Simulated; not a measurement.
# ZnCdS₂ and its competing phases

The calculation used an electronic-structure code, DFT PBE, scalar-relativistic, plane waves, PAW. Settings: cutoff 420 eV, Γ-centred meshes spaced at most about 0.3 Å⁻¹ (2π included), Gaussian smearing. No spin polarisation.

The zero of energy is the elements' standard structures at the same level; no fitted shifts are applied.

Temperature and zero-point effects are left out. The reference form of S is held partly by dispersion forces, which this level lacks.

The competitors are the elements and 6 reference phases of this chemical system (from databases or known types: CdS, Zn3CdS4, ZnCd3S4, ZnCdS2, ZnS, ZnS2), relaxed at the same level; other known phases may be missing.

The candidate was reached from: GaAgTe2 type (P-4m2).

```
CELL_PARAMETERS angstrom
3.99635 0.00000 0.00000
0.00000 3.99635 0.00000
0.00000 0.00000 5.74377
ATOMIC_POSITIONS crystal
Zn 0.00000 0.00000 0.00000
Cd 0.50000 0.50000 0.50000
S 0.00000 0.50000 0.22488
S 0.50000 0.00000 0.77512
```

The lowest competing mixture at this composition:

```json
{"phase": "CdS", "space group": "P6_3mc (No. 186)", "source": "COD", "share of atoms": "0.5000", "ΔE_f (eV/atom)": "-0.660"}
{"phase": "ZnS", "space group": "F-43m (No. 216)", "source": "COD", "share of atoms": "0.5000", "ΔE_f (eV/atom)": "-0.822"}
```

Problem. What are the hull's energy here, the candidate's formation energy and its margin?

Solution. The hull lies at -0.741 eV/atom, the weighted sum of the last column. The candidate has -0.724 eV/atom, which is 17 meV/atom above it. The guess has relaxed into a known cell: it matches a Materials Project cell. Such a margin is small enough for a metastable phase. Checks: phonons real on a 2×2×1 q mesh, imaginary between its points (to 17i cm⁻¹, which can come from the interpolation).
